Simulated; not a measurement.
# A sheet of PbF$_{2}$ under strain

A free-standing layer, 3 atoms in a cell of 3.729 × 3.729 Å at 120° (1H type), 2.57 Å between its outer nuclei, built from a prototype, its stability not tested in these runs. The program: PBE+D3(BJ), PAW, 420 eV, 9×9×1 mesh. It is strained by x per cent equally along both axes, atoms relaxed; y is the tensile stress along x per length. The small cell can't ripple, as a free sheet would under compression.

| x (%) | y (N/m) |
| --- | --- |
| -4.0 | -2.72 |
| -2.0 | -1.34 |
| 0.0 | -0.02 |
| 2.0 | ? |
| 4.0 | 2.22 |
| 7.0 | 3.01 |

Q: Fit y = c1 x + c2 x² to the other rows, give the stiffness, and predict the missing row.

A: Least squares on the rows shown. y = 0.6034 x − 0.02322 x². The stiffness C11 + C12 is 100 c1 = 60 N/m, and the parabola would peak at x = 13 %, far outside the rows, so that is no strength. With a term in x³ added, the coefficient of x becomes 0.6538, 8 % more, which shows how far this figure hangs on the form. At x = 2.0 the fit asked for gives 1.11 N/m. The run gave 1.18 N/m, so the fit is 0.07 N/m too low, within the rms miss on the fitted rows (0.09 N/m).

Spin–orbit coupling is left out, which can shift energies with elements as heavy as these.

Wall-clock times with 3 atoms in the input, where recorded: PBE+D3(BJ) cell relaxation, 24 s; PBE+D3(BJ) relaxation (5 runs), 35 to 72 s each. They ran on one thread (processor not recorded). The times give a sense of scale, and aren't a controlled comparison. The program was a development build.
